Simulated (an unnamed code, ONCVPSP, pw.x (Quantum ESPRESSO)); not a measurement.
From atom to crystal: ONCV potential for germanium

ONCVPSP 4.0.1.1 (patched build) input, shortened (lines: element, Z, core and valence counts, functional; n l f; lmax; l rc ep ncon nbas qcut; lloc lpopt rc5 dvloc0; l nproj debl; icmod fcfact rcfact), PBE, scalar-relativistic:

```
  Ge 32.00    6    2        4      upf
    1    0    2.00
    2    0    2.00
    2    1    6.00
    3    0    2.00
    3    1    6.00
    3    2   10.00
    4    0    2.00
    4    1    2.00
    2
    0    1.70    0.00    4    7    4.30
    1    2.10    0.00    4    9    4.30
    2    1.85    0.08    4    8    5.70
    4    3    1.40    1.00
    0    2    3.70
    1    2    0.60
    2    2    2.70
    3    4.25    1.55
```

Atomic tests: cutoffs needed: 8.8 Ha and 21 Ha (the cutoffs (Ha) at which the residual kinetic energy of the hardest occupied pseudo-wave falls to 1 and 0.1 mHa per electron) The cutoffs count occupied waves only; projector 2 of the d channel, the hardest unoccupied one, needs 90 Ha at the loose tolerance.; ghost test: no bound ghost flagged; GHOST(+) flagged for d at 8.3 eV, s at 171.3 eV; largest excitation error: -645 meV (all-electron minus pseudo) for 4s1 4p0, out of 4 test configurations.

Crystal test: fcc Ge in pw.x 7.5, no spin, 13³ k-points, Fermi–Dirac smearing 0.01 Ry, cutoffs 50/200 Ry. The reference is all-electron LAPW (unnamed code) with the same functional, mesh and smearing; V0 and B0 come from Birch–Murnaghan fits to the pressures at five volumes. Errors are pseudo minus all-electron; Δ is the rms difference of the E(V) curves that follow from these fits, minima aligned, over ±6 % about the mean V0. Mesh and smearing are coarse, so the numbers serve the comparison and aren't converged zero-temperature values; the lattice is a test structure that the element need not adopt.

All-electron: a0 = 4.278 Å (V0 = 19.58 Å³/atom), B0 = 60.8 GPa.

Task: How far does the potential miss the all-electron equation of state?

Result: mean pressure error (GPa): -1.81; a0 (Å): 4.235; a0 error (%): -1.02; B0 error (%): +2.1; Δ (meV/atom): 8.0. This is a poor potential for the solid. The generator flags a localised state at positive energy (d at 8 eV).

```tsv
V (Å³/atom)	P all-electron (GPa)	P pseudo (GPa)
18.596	3.50	1.34
19.086	1.64	-0.34
19.575	0.01	-1.78
20.064	-1.41	-3.04
20.554	-2.66	-4.14
```

Task: At the middle volume, how do free energy and pressure move when the wave cutoff is lowered (ecutrho kept at four times it)?

Result:

```csv
cutoff (Ry),shift of F (meV/atom),shift of P (GPa)
22,+27.8,+0.10
30,+12.5,+0.02
40,+4.9,+0.09
```

The run at the middle volume (84 k-points, 5 iterations) took about 3.4 s on one core of a shared host (AMD EPYC 9R45 96-Core Processor, 96 threads, 376 GiB, load 62).
